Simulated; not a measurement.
All numbers below come from DFT PBE, scalar-relativistic, plane waves, PAW. Settings: cutoff 420 eV, Γ-centred meshes spaced at most about 0.3 Å⁻¹, and about 0.25 Å⁻¹ or finer for metals (2π included), Gaussian smearing. No spin polarisation.

Temperature and zero-point effects are left out.

Question: Order these relaxed structures of ScSbSe₃ by energy, lowest first, with the energy over the lowest of them.
A.

```cif
data_structure
_symmetry_space_group_name_H-M 'P4/mmm'
_symmetry_Int_Tables_number 123
_cell_length_a 4.0019
_cell_length_b 4.0019
_cell_length_c 8.2715
_cell_angle_alpha 90.000
_cell_angle_beta 90.000
_cell_angle_gamma 90.000
_cell_volume 132.47
loop_
_atom_site_label
_atom_site_type_symbol
_atom_site_symmetry_multiplicity
_atom_site_Wyckoff_symbol
_atom_site_fract_x
_atom_site_fract_y
_atom_site_fract_z
_atom_site_occupancy
Sc1 Sc 1 c 0.50000 0.50000 0.00000 1
Sb1 Sb 1 a 0.00000 0.00000 0.00000 1
Se1 Se 2 g 0.00000 0.00000 0.34473 1
Se2 Se 1 d 0.50000 0.50000 0.50000 1
```

B.

```cif
data_structure
_symmetry_space_group_name_H-M 'P6/mmm'
_symmetry_Int_Tables_number 191
_cell_length_a 5.6365
_cell_length_b 5.6365
_cell_length_c 5.7211
_cell_angle_alpha 90.000
_cell_angle_beta 90.000
_cell_angle_gamma 120.000
_cell_volume 157.41
loop_
_atom_site_label
_atom_site_type_symbol
_atom_site_symmetry_multiplicity
_atom_site_Wyckoff_symbol
_atom_site_fract_x
_atom_site_fract_y
_atom_site_fract_z
_atom_site_occupancy
Sc1 Sc 1 b 0.00000 0.00000 0.50000 1
Sb1 Sb 1 a 0.00000 0.00000 0.00000 1
Se1 Se 3 g 0.50000 0.00000 0.50000 1
```

C.

```cif
data_structure
_symmetry_space_group_name_H-M 'P4mm'
_symmetry_Int_Tables_number 99
_cell_length_a 4.0418
_cell_length_b 4.0418
_cell_length_c 8.4906
_cell_angle_alpha 90.000
_cell_angle_beta 90.000
_cell_angle_gamma 90.000
_cell_volume 138.70
loop_
_atom_site_label
_atom_site_type_symbol
_atom_site_symmetry_multiplicity
_atom_site_Wyckoff_symbol
_atom_site_fract_x
_atom_site_fract_y
_atom_site_fract_z
_atom_site_occupancy
Sc1 Sc 1 a 0.00000 0.00000 0.79842 1
Sb1 Sb 1 b 0.50000 0.50000 0.55454 1
Se1 Se 1 a 0.00000 0.00000 0.48574 1
Se2 Se 2 c 0.50000 0.00000 0.01364 1
```

Answer: C (0 meV/atom), B (466 meV/atom), A (705 meV/atom). Forms: C P4mm; B P6/mmm; A P4/mmm. A holds Se–Se pairs (shortest 2.57 Å) (bonds between like non-metal atoms; other contacts aren't counted). All come from invented guesses.

No dispersion correction is applied, so the spacing and binding between layers, chains or molecules are poorly described (P4mm), and this can change margins and order among such cells. These runs have no spin–orbit coupling, which can matter for Sb. Cells relaxed within their symmetry can be saddle points. Some candidate types were left out of the draw beforehand, so a known form may be missing.
